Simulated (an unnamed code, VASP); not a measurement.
# Two plane-wave programs on P

The input INCAR:

```
ALGO = Normal
EDIFF = 1E-6
EDIFFG = -0.04
ENCUT = 600
GGA = PE
IBRION = 2
ISIF = 3
ISMEAR = 0
LASPH = T
LCHARG = F
LREAL = F
LWAVE = F
NELM = 100
NSW = 90
PREC = Accurate
SIGMA = 0.1
```

The input KPOINTS:

```
k-points
0
Gamma
  6 6 6
```

The input POSCAR:

```
P
1.0
   -2.5387083000      2.5387083000      4.2797784000
    2.5387083000     -2.5387083000      4.2797784000
    2.5387083000      2.5387083000     -4.2797784000
P
5
Direct
    0.0000000000      0.0000000000      0.0000000000
    0.9937702400      0.7877773100      0.2059929300
    0.2122226900      0.4182156200      0.2059929300
    0.2122226900      0.0062297600      0.7940070700
    0.5817843800      0.7877773100      0.7940070700
```

Input for the unnamed code:

```yaml
crystal:
  lattice:
    - [-2.5387083, 2.5387083, 4.2797784]
    - [2.5387083, -2.5387083, 4.2797784]
    - [2.5387083, 2.5387083, -4.2797784]
  atoms:
    - { symbol: P, position: [0.0, 0.0, 0.0] }
    - { symbol: P, position: [0.99377024, 0.78777731, 0.20599293] }
    - { symbol: P, position: [0.21222269, 0.41821562, 0.20599293] }
    - { symbol: P, position: [0.21222269, 0.00622976, 0.79400707] }
    - { symbol: P, position: [0.58178438, 0.78777731, 0.79400707] }
basis:
  ecutwfc: 420
kpoints:
  mp_grid: { grid: [6, 6, 6] }
hamiltonian:
  xc: pbe
scf:
  occupations: { method: gaussian, width: 0.1 }
  lower_state_search: "off"
output:
  forces: true
  stress: true
  eigenvalues: true
relax:
  adjacent_minimum: "off"
  f_tol: 0.04
  max_steps: 70
  cell: { stress_tol: 0.4 }
```

Alike in both runs: task relaxation of cell and atoms; functional PBE; k mesh 6 × 6 × 6; occupations gaussian, width 0.1 eV; no spin polarisation.

|  | VASP | unnamed code |
| --- | --- | --- |
| version | VASP 6.6.1 | unnamed code |
| potentials or method | VASP PAW PBE potentials, release 64 (P) | scalar-relativistic, plane waves, PAW |
| plane-wave cutoff (eV) | 600 | 420 |
| valence electrons in the cell | 25 | 25 |

|  | VASP | unnamed code | unnamed code less VASP |
| --- | --- | --- | --- |
| gap on the k mesh at the Fermi level, each at its own relaxed structure (eV) | none | none | - |
| relaxed volume (Å³/atom) | 28.35 | 17.30 | -11.048 |
| relaxed cell length with the largest relative difference (Å) | 6.043 | 4.999 | -1.0438 |
| energy change over the relaxation (meV/atom) | -293 | -688 | -394.2 |

A gap of «none» marks a metal or a gap that the smearing closes. One of these differences is far larger than is usual between the two programs; its cause wasn't traced.

Caveats: the volume moved by over 15 % (VASP).

Time and hardware:

|  | unnamed code | VASP |
| --- | --- | --- |
| wall time | 5.5 min | not given |
| run on | 1 thread | 1 core |
| processor | Intel Xeon at 2.5 GHz (Skylake/Cascade Lake) | Intel Xeon 6975P-C (Granite Rapids) |
| launch command | `dft run input.yaml --threads 1 --pin off --max-ram 2560MiB --backend cpu --events-out ev --progress --plain --runs-dir out` | `mpirun -np 1 vasp_std > vasp.out` |

Each run was timed once on a host shared with other jobs, which can slow it. The unnamed code's time covers its whole relaxation, of 29 steps. The unnamed code was a development build. These times show the scale of the cost.
